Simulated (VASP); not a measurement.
A run of VASP 6.6.1:

INCAR

```
PREC = Accurate ; ENCUT = 600
EDIFF = 1E-7 ; ISMEAR = 0
SIGMA = 0.02 ; LREAL = F
LASPH = T ; NELM = 100
ALGO = Normal ; ISIF = 3
LWAVE = F ; LCHARG = F
ISPIN = 2 ; MAGMOM = 7 0
LORBIT = 11 ; LMAXMIX = 6
LDAU = T ; LDAUTYPE = 2
LDAUL = 3 -1 ; LDAUU = 6 0
LDAUJ = 0 0 ; LDAUPRINT = 1
GGA = PE ; IBRION = 2
NSW = 80 ; EDIFFG = -0.004
```

The input KPOINTS:

```
regular mesh
0
Gamma
  8 8 8
```

Contents of POSCAR:

```
EuS
1.0
    3.6498096200      0.0000000000      0.0000000000
    0.0000000000      3.6498096200      0.0000000000
    0.0000000000      0.0000000000      3.6498096200
Eu S
1 1
Direct
    0.0000000000      0.0000000000      0.0000000000
    0.5000000000      0.5000000000      0.5000000000
```

Potentials or basis: VASP PAW PBE potentials, release 64 (Eu, S).

Run with:

```console
$ cat potpaw_PBE.64/Eu/POTCAR potpaw_PBE.64/S/POTCAR > POTCAR
$ mpirun -np 1 vasp_std > vasp.out
```

Hardware: 1 thread of AMD EPYC 7R13 Processor (Zen 3), on a shared host.

Q: How long does it take, and how much memory?

A: Wall time 2.9 min on 1 thread of AMD EPYC 7R13 Processor (Zen 3), with other jobs on the host, peak memory 0.21 GiB. Counts: scf iterations 38, k points 35, ion steps 3.
